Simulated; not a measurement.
## YAs: from a first guess to the relaxed rocksalt type

First guess:

```yaml
crystal:
  lattice:
    - [0.00000, 2.87245, 2.87245]
    - [2.87245, 0.00000, 2.87245]
    - [2.87245, 2.87245, 0.00000]
  atoms:
    - { symbol: Y, position: [0.00000, 0.00000, 0.00000] }
    - { symbol: As, position: [0.50000, 0.50000, 0.50000] }
```

Computed with an electronic-structure code, DFT, PBE, PAW with the program's default frozen-core files, scalar-relativistic.

Cell and atoms relax within the symmetry of the start on a 11×11×11 k mesh with 0.05 eV Fermi–Dirac smearing.

The start is built from a prototype, known or not as a phase of this compound; the cutoff is 420 eV.

Q: What is the pressure of the first guess?

A: 3.46 GPa.

Q: What does it relax to?

A: a = 5.826 Å, b = 5.826 Å, c = 5.826 Å, α = 90.00°, β = 90.00°, γ = 90.00° (conventional cell), 24.71 Å³ per atom:
```xyz
2
Lattice="0.0000 2.9128 2.9128 2.9128 0.0000 2.9128 2.9128 2.9128 0.0000" Properties=species:S:1:pos:R:3 pbc="T T T"
Y     0.0000    0.0000    0.0000
As    2.9128    2.9128    2.9128
```

Q: How much energy does the relaxation release?

A: 11 meV/atom.

Cost: the run behind this (2 atoms in its input) took 11 s (wall time) on one thread (processor not recorded). Launch command: `dft run input.yaml --threads 1 --pin off --max-ram 2048MiB --backend cpu --events-out ev --progress --plain --runs-dir out`. The program was a development build.
